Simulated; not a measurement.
**GdCo2B2 (ThCr2Si2 type): equation of state**

The task here is to estimate one member of a computed series from the others.

Method: DFT PBE+U (U_eff = 6 eV on Gd 4f), scalar-relativistic, plane waves, PAW.

2 further runs of the same task are left out: 1 for a known fault of the program, 1 that didn't finish.

## The starting structure

It takes space group I4/mmm (No. 139, tetragonal). Conventional cell: a = 3.558 Å, b = 3.558 Å, c = 9.623 Å, α = 90.00°, β = 90.00°, γ = 90.00°. Gd (site symmetry 4/mmm) has 10 B at 2.93 to 3.31 Å and 8 Co at 2.99 Å as nearest neighbours. Around Co (site symmetry -4m2) lie 4 B at 2.00 Å. B (site symmetry 4mm) is surrounded by 4 Co at 2.00 Å.

Coordinates:

```cif
data_structure
_symmetry_space_group_name_H-M 'I4/mmm'
_symmetry_Int_Tables_number 139
_cell_length_a 3.5579
_cell_length_b 3.5579
_cell_length_c 9.6230
_cell_angle_alpha 90.000
_cell_angle_beta 90.000
_cell_angle_gamma 90.000
_cell_volume 121.82
loop_
_atom_site_label
_atom_site_type_symbol
_atom_site_symmetry_multiplicity
_atom_site_Wyckoff_symbol
_atom_site_fract_x
_atom_site_fract_y
_atom_site_fract_z
_atom_site_occupancy
Gd1 Gd 2 a 0.00000 0.00000 0.00000 1
Co1 Co 4 d 0.00000 0.50000 0.25000 1
B1 B 4 e 0.00000 0.00000 0.34384 1
```

This cell comes from an earlier session at PBE+U (U_eff = 6 eV on Gd 4f): 12.182 Å³/atom at 0.05 GPa, on a 10×10×10 mesh.

Volume factors to run: 0.980, 1.020, 0.960, 1.040, 1.070, 1.100, 0.945.

Set-up of the first run:

input.yaml

```yaml
crystal:
  lattice:
    - [-1.767024142, 1.767024142, 4.779208712]
    - [1.767024142, -1.767024142, 4.779208712]
    - [1.767024142, 1.767024142, -4.779208712]
  atoms:
    - { symbol: Gd, position: [0.0, 0.0, 0.0], spin: 7.78 }
    - { symbol: Co, position: [0.75, 0.25, 0.5], spin: -0.05 }
    - { symbol: Co, position: [0.25, 0.75, 0.5], spin: -0.05 }
    - { symbol: B, position: [0.3438421256, 0.3438421256, 0.0] }
    - { symbol: B, position: [0.6561578744, 0.6561578744, 0.0] }
basis:
  ecutwfc: 420
  ecutrho_ratio: 4
kpoints:
  mp_grid: { grid: [10, 10, 10] }
hamiltonian:
  xc: pbe
  hubbard:
    sites:
      - { species: Gd, l: f, u_eff: 6.0, starting_ns: start.occupation_matrices }
    ns_hold: { iters: 6 }
scf:
  occupations: { method: gaussian, width: 0.05 }
  lower_state_search: "off"
output:
  forces: true
  stress: true
  eigenvalues: true
  populations: true
magnetization:
  spin_polarized: true
relax:
  f_tol: 0.01
  max_steps: 40
  cell: { stress_tol: 0.1, fix: [volume] }
```

start.occupation_matrices holds the open shells' occupation matrices from the neighbouring geometry.

On the command line:

```
$ dft run input.yaml --threads 4 --pin off --max-ram 8192MiB --backend cpu --events-out ev --progress --plain --runs-dir out
```

Among the steps run: Volume × 0.980; Volume × 1.020; Scaling the volume by 0.960; At 1.040 of the relaxed volume; Scaling the volume by 1.070; Scaling the volume by 1.100; Volume × 0.945.

One table of the session follows, with a row left open; its other results are not shown here.

It belongs to the step «Energy and pressure against volume». 

```
volume (Å³/atom)  energy (meV/atom)  pressure (GPa)  moment of atom 1 (μB)
          11.512              17.40            8.72                   7.05
          11.694               9.00            6.10                   7.05
          11.938                  ?               ?                      ?
          12.182               0.00            0.05                   7.07
          12.425               1.96           -2.57                   7.08
          12.669               7.69           -4.93                   7.09
          13.034              22.62           -8.07                   7.10
          13.400              44.25          -10.78                   7.12
```

Estimate the missing values for volume (Å³/atom) = 11.938.

Worked estimate for «energy (meV/atom)». A straight line through the neighbours (11.694, 9.00) and (12.182, 0.00) gives 9.00 + (0.00 − 9.00) × (11.938 − 11.694) / (12.182 − 11.694) = 4.50; a parabola fitted to 4 rows on both sides gives 2.24.

The run gave: energy (meV/atom): 2.20; pressure (GPa): 2.92; moment of atom 1 (μB): 7.06. In «energy (meV/atom)» the line misses by +2.30 and the parabola by +0.04.

To keep in mind: Warnings in the runs' records: filled band counts differ across k points, stability check not made.

Timing: 8 of the runs behind this (inputs of 5 atoms) needed 39 to 59 s of wall time each (median 46 s), on 4 threads of Arm Neoverse V2. The hosts were shared, so the times are rough. The program was a development build.
